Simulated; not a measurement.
## Structure search: one NiO candidate

Theory: DFT PBE+D3(BJ), scalar-relativistic, plane waves, PAW. Cutoff 420 eV, Gaussian smearing, Γ-centred meshes. Cell and atoms relax first on a coarse mesh and then on a finer one. In between, the cell is made exact in the group found at 0.06 Å. In metals the finer mesh still leaves noise of several meV/atom or more. The steps can't lower the symmetry of their start. Collinear spin, starting moments Ni 2.0 μB.

The cell of NiO is invented: sheets of the GeN type stacked, one a cell (R3m, No. 160) (elements of the layers in order: NiO (GeN type)). A sheet's type names the database crystal that the layer was cut from.

```
CELL_PARAMETERS angstrom
1.54454 0.89174 3.85722
-1.54454 0.89174 3.85722
0.00000 -1.78348 3.85722
ATOMIC_POSITIONS crystal
Ni 0.41389 0.41389 0.41389
O 0.00000 0.00000 0.00000
```

Energies over the elements count from the elements' standard structures at the same level (O₂ as a molecule), with no fitted energy shifts.

**Question.** Which structure results?

**Answer.** The symmetry stays R3m (No. 160). The volume per atom shrinks by 32.4 %, from 15.9 to 10.8 Å³. The shortest distance goes from 2.01 Å (Ni–O) to 1.86 Å (Ni–O). The ratio c/a of the conventional cell changes by a factor of 0.72. The energy falls by about 0.44 eV/atom (the start's value is from the coarse mesh). Conventional cell: a = 3.027 Å, c = 8.153 Å. Ni has 3 O at 1.86 Å; around O lie 3 Ni at 1.86 Å.

```
CELL_PARAMETERS angstrom
1.51327 0.87369 2.71763
-1.51327 0.87369 2.71763
0.00000 -1.74738 2.71763
ATOMIC_POSITIONS crystal
Ni 0.41327 0.41327 0.41327
O 0.00063 0.00063 0.00063
```

**Question.** Give its energy and gap.

**Answer.** The energy over the elements is −0.37 eV/atom and the gap on the 24×24×24 mesh of the 2-atom cell is 0 eV (a metal). The net moment per atom is 0.48 μB and the moment by site is Ni 0.7; O 0.1 μB.

Whether it is stable depends on the other phases of the system, which aren't compared here.

The last run used collinear spin and Gaussian smearing of 0.10 eV. In such compounds of Ni a zero gap at this level may well be an artefact, since no Hubbard U is applied. The magnetic state reached may not be the lowest. A structure relaxed within its symmetry needn't be a true minimum. Site moments count only spheres around the atoms; the net moment includes the space between them.

Wall time of the runs with 2 atoms in the input, where recorded: PBE+D3(BJ) single point, 14 s; PBE+D3(BJ) cell relaxation (2 runs), 3.2 to 30 min each. They ran on one thread of Intel Xeon at 2.5 GHz (Skylake/Cascade Lake). Launch command: `dft run input.yaml --threads 1 --pin off --max-ram 2560MiB --backend cpu --events-out ev --progress --plain --runs-dir out`. This isn't a like-for-like benchmark. The hosts were shared with other jobs. The program was a development build.
